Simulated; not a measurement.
BaGe2S5 — coordination and 33S quadrupole coupling

Cell: a COD entry whose atoms were relaxed with PBE, the cell held.

```cif
data_BaGe2S5
_symmetry_space_group_name_H-M 'Fd-3m:1'
_symmetry_Int_Tables_number 227
_cell_length_a 14.8990
_cell_length_b 14.8990
_cell_length_c 14.8990
_cell_angle_alpha 90.000
_cell_angle_beta 90.000
_cell_angle_gamma 90.000
loop_
_atom_site_label
_atom_site_type_symbol
_atom_site_symmetry_multiplicity
_atom_site_Wyckoff_symbol
_atom_site_fract_x
_atom_site_fract_y
_atom_site_fract_z
Ba Ba 16 d 0.1250 0.1250 0.6250
Ge Ge 32 e 0.8341 0.8341 0.3341
S13 S 32 e 0.9179 0.9179 0.4179
S21 S 48 f 0.7500 0.7500 0.4267
```

One atom of each set is listed; the run and its k-mesh use a cell of 32 atoms with edges of 10.54, 10.54, 10.54 Å.

Computed with an electronic-structure code: DFT, r2SCAN, plane waves and PAW, scalar-relativistic, 500 eV cutoff, Γ-centred 4×4×4 k-points, Fermi–Dirac smearing 0.02 eV.

Q(33S) = -69.40 mb.

Problem. Rank these S sites by |C_Q|, smallest first.
A. S13: 1 Ge at 2.16 Å; also 3 Ba at 3.21 Å
B. S21: 2 Ge at 2.25 Å, angle 104°

Solution. A (27.6 MHz, η = 0.00), B (32.3 MHz, η = 0.31).

An axis of threefold or higher order runs through S13, so V_zz lies along it and η is zero. At S21 V_zz stands upright on the plane of its two bonds (within 1°). Like point charges on the first shell alone (each adding as 1/d³) would put S13 above S21: the covalent part of each bond and the atoms beyond the first shell count as well.

The largest force is 0.4 eV/Å, so the atoms aren't at the calculated equilibrium and relaxing them would move these values.

The run behind this (32 atoms in its input) took 3.3 min of wall time on one thread of Arm Neoverse V2, with a peak memory of 2.9 GiB. Launch command: `dft run input.yaml --threads 1 --pin off --max-ram 3072MiB --backend cpu --events-out ev --progress --plain --runs-dir out`. The host was shared with other jobs. The program was a development build.
